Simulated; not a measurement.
Method: PBE, scalar-relativistic; no spin polarisation; PAW, 420 eV, Γ-centred 12×12×12 mesh, 0.05 eV Gaussian smearing. The datasets are the program's generated set soft_2.

A compound XBr2 has these computed properties.

```
Space group                                           : I4/mmm (No. 139)
Conventional cell                                     : a = 3.880 Å, b = 3.880 Å, c = 14.337 Å, α = 90.00°, β = 90.00°, γ = 90.00°
Volume                                                : 35.97 Å³/atom
Band gap                                              : 3.20 eV
Smallest direct gap                                   : 3.28 eV
Bader charges                                         : X 1.54; Br -0.77 e
Formation energy from the elements (0 K, uncorrected) : -1.97 eV/atom
```

Sites: X on 2a, Br on 4e.

Question: Which element is X?
A. Rb
B. Sr
C. Y
D. Zr

Answer: B. X is Sr, so the compound is SrBr2.

This is a trial structure; measured cells of the compound in the Crystallography Open Database are in space groups Pnma, P4/n.

Semilocal functionals underestimate band gaps, commonly by a third or more. The structure is built of weakly bound layers, and this functional has no dispersion term, so their spacing and all that hangs on it (volume, the soft elastic constants, low modes, dielectric constants) are poorly given.

Wall time of the runs with 3 atoms in the input, where recorded: PBE fixed-volume relaxation (7 runs), 43 to 68 s each; PBE single point, 58 s. They ran on 2 threads of Arm Neoverse V1. Launch command: `dft run input.yaml --threads 2 --pin off --max-ram 2662MiB --backend cpu --events-out ev --progress --plain --runs-dir out`. This isn't a like-for-like benchmark. The hosts were shared with other jobs. The program was a development build.
